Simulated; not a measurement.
Ga4BiSb3 (ordering on zincblende) by several functionals

All numbers come from a PAW code. Simulation only: non-magnetic, and no claim that this is the phase found in nature.

The cell is an ordered 8-atom cell of Ga4BiSb3 on the zincblende lattice (P-43m); cell and atoms were relaxed with r2SCAN. It is cubic, P-43m (No. 215); conventional cell a = 6.190 Å, 29.64 Å³ an atom. Around Sb lie 4 Ga at 2.67 Å; around Ga lie 3 Sb at 2.67 Å and 1 Bi at 2.72 Å; around Bi lie 4 Ga at 2.72 Å.

```
CELL_PARAMETERS angstrom
6.18969 0.00000 0.00000
0.00000 6.18969 0.00000
0.00000 0.00000 6.18969
ATOMIC_POSITIONS crystal
Sb 0.50000 0.00000 0.00000
Ga 0.24642 0.75358 0.75358
Sb 0.00000 0.50000 0.00000
Ga 0.75358 0.24642 0.75358
Sb 0.00000 0.00000 0.50000
Ga 0.75358 0.75358 0.24642
Bi 0.50000 0.50000 0.50000
Ga 0.24642 0.24642 0.24642
```

Gaps on the r2SCAN cell, each the least over its mesh and the special points:

| level | k mesh | gap (eV) | kind | edges | least direct gap (eV) |
| --- | --- | --- | --- | --- | --- |
| PBE | 4×4×4 | none (overlap 0.10) | – | – | – |
| PBE+SOC | 4×4×4 | none (overlap 0.41) | – | – | – |
| r2SCAN | 4×4×4 | 0 | – | – | – |

All runs use a smearing of 0.02 eV.
Wave cutoffs: 420 eV, 500 eV (r2SCAN). Set aside, since their points miss a band edge that the other levels read or their mesh is too coarse: HSE06.

r2SCAN gives a gap of zero: filled and empty bands touch at Γ. With PBE+SOC the bands overlap by 0.41 eV (counted from 1, band 112 peaks at Γ and band 113 bottoms out at R): no gap.

No level opens a gap, but no hybrid is among them, and semilocal functionals can close a real gap.

Only the levels marked +SOC include spin-orbit coupling.

Overlapping bands make a metal at that level, for which these meshes are coarse; small forces, stresses and energy differences are uncertain. A small overlap in a semilocal functional can be an artefact that a hybrid or GW lifts.

Timing: 5 timed runs behind this (inputs of 8 atoms) took 12 to 53 s of wall time each (median 20 s), on 2 threads of AMD EPYC 7R13 (Zen 3), plus one NVIDIA H100 GPU for one of the runs. For example: r2SCAN single point, 12 s on 2 threads; PBE band structure, 20 s on 2 threads; PBE relaxation, 23 s on 2 threads; r2SCAN relaxation, 53 s on 2 threads. Launch command of the longest: `dft run input.yaml --threads 2 --pin off --max-ram 20275MiB --backend cpu --events-out ev --progress --plain --runs-dir out`. Each time covers all that its run computed. The hosts were shared, so the times are rough. The program was a development build.
